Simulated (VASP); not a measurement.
# FeNi₃: Mössbauer parameters, 5 variants

FeNi₃, Pm-3m (no. 221), 4 atoms in the cell. PBE, Moessbauer parameters; PAW potentials Ni_pv, Fe_sv (PBE set).

| Cell | Quadrupole splitting of Fe (mm/s) | Contact field of Fe (T) | Time (s) |
|---|---|---|---|
| strain = -0.02 | -0.002 | -33.9 | 86 |
| strain = -0.01 | -0.001 | -33.8 | 87 |
| as given | 0.000 | -33.7 | 49 |
| strain = 0.01 | 0.005 | -33.8 | 79 |
| strain = 0.02 | 0.012 | -33.9 | 77 |

Limits: The strain is along z alone, with the lattice in the plane and the fractional coordinates held; these potentials hold the 3s shell of Ni in the core and of Fe in the valence; contact fields depend strongly on where it sits.

## Input of the first row

INCAR:
```
GGA = PE
PREC = Accurate
ENCUT = 550
EDIFF = 1E-7
LREAL = F
LASPH = T
ALGO = Normal
NELM = 120
LWAVE = F
LCHARG = F
ISMEAR = 1
SIGMA = 0.1
ISPIN = 2
MAGMOM = 1 1 1 3
LORBIT = 11
LMAXMIX = 4
KPAR = 4
LEFG = T
QUAD_EFG = 162 160
LHYPERFINE = T
NGYROMAG = -3.8114 1.3789
```

KPOINTS:
```
k-points
0
Gamma
  9 9 9
```

POSCAR:
```
FeNi3
1.0
    3.5450000000      0.0000000000      0.0000000000
    0.0000000000      3.5450000000      0.0000000000
    0.0000000000      0.0000000000      3.4741000000
Ni Fe
3 1
Direct
    0.5000000000      0.5000000000      0.0000000000
    0.5000000000      0.0000000000      0.5000000000
    0.0000000000      0.5000000000      0.5000000000
    0.0000000000      0.0000000000      0.0000000000
```

Commands:
```
cat potpaw_PBE.64/Ni_pv/POTCAR potpaw_PBE.64/Fe_sv/POTCAR > POTCAR
mpirun -np 4 vasp_std > vasp.out
```

VASP 6.6.1 took 86 s on 4 cores (AMD EPYC 9R14 (Zen 4)), a shared host.
